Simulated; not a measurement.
The calculation used an electronic-structure code, DFT PBE, scalar-relativistic, plane waves, PAW. Settings: cutoff 420 eV, Γ-centred meshes spaced at most about 0.3 Å⁻¹, and about 0.25 Å⁻¹ or finer for metals (2π included), Gaussian smearing. No spin polarisation.

These are static total energies at zero pressure.

Problem. Which of these relaxed structures of ScAlN2 is the lowest in energy?
A.

```
Sc Al N
1.0
     2.97719    0.00000    0.00000
     0.00000    3.24130    0.00000
     0.00000    0.00000    5.36211
Sc Al N
1 1 2
Direct
  0.00000 0.00000 0.00000
  0.50000 0.50000 0.50000
  0.00000 0.50000 0.26299
  0.00000 0.50000 0.73701
```

B.

```
Sc Al N
1.0
     3.27768    0.00000    0.00000
     0.00000    3.27768    0.00000
     0.00000    0.00000    4.67976
Sc Al N
1 1 2
Direct
  0.00000 0.00000 0.00000
  0.50000 0.50000 0.50000
  0.50000 0.00000 0.27549
  0.00000 0.50000 0.72451
```

Solution. B. The other, A, lies 0.72 eV/atom higher. Forms: B P-4m2; A Pmmm. Counting N atoms around Al and Sc (those within 1.25 times the shortest such distance or 1.15 times the sum of covalent radii, 1.27 where that leaves under three): B has Sc 4, Al 4; A has Sc 4, Al 4. Both come from invented guesses. The lowest form computed isn't among them: it has Sc and Al ordered on rock salt sites, space group R-3m (No. 166), 10.0 Å³/atom and lies 94 meV/atom below the best shown.

Cells relaxed within their symmetry can be saddle points. Some candidate types were left out of the draw beforehand, so a known form may be missing.
